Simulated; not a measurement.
A set of 12 reactions (substitution), with CCSD(T)/CBS values in kJ/mol:

```tsv
reaction	ΔE
`CBBC` + `[OH][SnH]([OH])[OH]` → `C[O][SnH]([OH])[OH]` + `BBC`	104.8
`CCCCCl` + `CCCCO` → `CCCCOCCCC` + HCl	20.4
`CCC(C)CC` + `CC[SiH2]S` → `CC[SiH2]SC` + `CCC(C)C`	7.4
`CC(F)(F)C(F)CF` + CH₃OH → `COC(C)(F)F` + `FCCF`	-4.9
`F/C=C\CF` + `O=CO` → `O=COCF` + `C=CF`	27.5
`CCC(C)C(=O)O` + `NCF` → `CCNCF` + `CCC(=O)O`	28.8
`C/C([SiH3])=C\N` + `BO[SiH2]S` → `BO[SiH2]SC` + `N/C=C/[SiH3]`	15.5
`F/C=C\CF` + H–F → `F/C=C/F` + `CF`	81.2
`F[SiH](Cl)C[SiH3]` + `OCO` → `OCOC[SiH3]` + `F[SiH2]Cl`	124.8
`[CH3][Al]([F])[CH2][SiH3]` + `[NH2][GeH2][OH]` → `C[NH][GeH2][OH]` + `[F][AlH][CH2][SiH3]`	82.0
`O=C[CH2][ZnH]` + `OCO` → `O=COCO` + `[CH3][ZnH]`	-34.2
`C=C(C)[SiH3]` + `COB(O)Cl` → `COB(Cl)OC` + `C=C[SiH3]`	61.3
```

Calculated with an electronic-structure code (gas phase, PBE0-D4/def2-TZVP geometries, no zero-point term in ΔE). CCSD(T)/CBS adds triple-zeta CCSD(T) − MP2 to the extrapolated MP2 energy (def2 sets, frozen cores). This one scheme is used for every species. Double bonds are as drawn, so ΔE can hold a change between cis and trans. Functionals use def2-TZVPP. B3LYP here is the variant with VWN-RPA as its local correlation; programs differ in this. Elements past krypton have def2 core potentials. For Ge, Sn outer-core shells are correlated without core-valence functions, which leaves a few kJ/mol of doubt a bond. Scalar relativity is left out up to krypton. One conformer a species, not always the lowest.

Q: Give the mean, mean absolute and largest difference (level minus CCSD(T)/CBS, kJ/mol) for: PBE-D4, r2SCAN-D4, PBE0-D4, ωB97X-V, B2PLYP, PBE, r2SCAN, PBE0, B3LYP, MP2/def2-TZVPP, CCSD/def2-TZVPP, MP2/def2-QZVPP, SCS-MP2/def2-QZVPP, CCSD/CBS(def2). (Estimate.)

A: The calculation gave: 
```csv
level,mean,mean absolute,largest
PBE-D4,-3.1,4.2,-13.6
r2SCAN-D4,-2.9,4.0,-13.0
PBE0-D4,-1.4,2.8,-9.3
ωB97X-V,-5.1,5.1,-14.6
B2PLYP,-3.9,4.2,-12.3
PBE,-3.6,5.3,-17.2
r2SCAN,-3.1,4.4,-14.0
PBE0,-1.9,3.9,-12.4
B3LYP,-6.3,6.8,-21.7
MP2/def2-TZVPP,2.0,2.8,5.8
CCSD/def2-TZVPP,-2.1,3.1,-6.3
MP2/def2-QZVPP,3.1,3.5,8.4
SCS-MP2/def2-QZVPP,-0.7,1.2,-3.3
CCSD/CBS(def2),-0.1,0.9,2.6
```

The largest T1 diagnostic in the set is 0.016, for `O=C[CH2][ZnH]` (customary mark 0.02).

CCSD(T)/CBS is a level of theory with its own doubt, and the functionals carry their triple-zeta basis error, so these figures describe this set and don't rank the functionals.

Wall-clock times of runs on species here (2 to 27 atoms): PBE-D4/def2-TZVPP single point (46 runs), 0.2 to 20 s each on 2 to 5 threads, plus one NVIDIA H100 GPU for 6 of the runs; wB97X-V/def2-TZVPP single point (46 runs), 0.4 to 19 s each on 2 to 5 threads, plus one NVIDIA H100 GPU for 6 of the runs; PBE0-D4/def2-TZVP relaxation (46 runs), 0.65 s to 5.7 min each on 2 to 5 threads, plus one NVIDIA H100 GPU for 8 of the runs; PBE0-D4/def2-TZVP vibrational analysis (30 runs), 1.2 s to 4.8 min each on 2 to 4 threads, plus one NVIDIA H100 GPU for one of the runs. They ran on various AMD EPYC, Arm Neoverse and Intel Xeon processors (where recorded). Some hosts and some GPUs were shared, so the times are rough. The program was a development build.
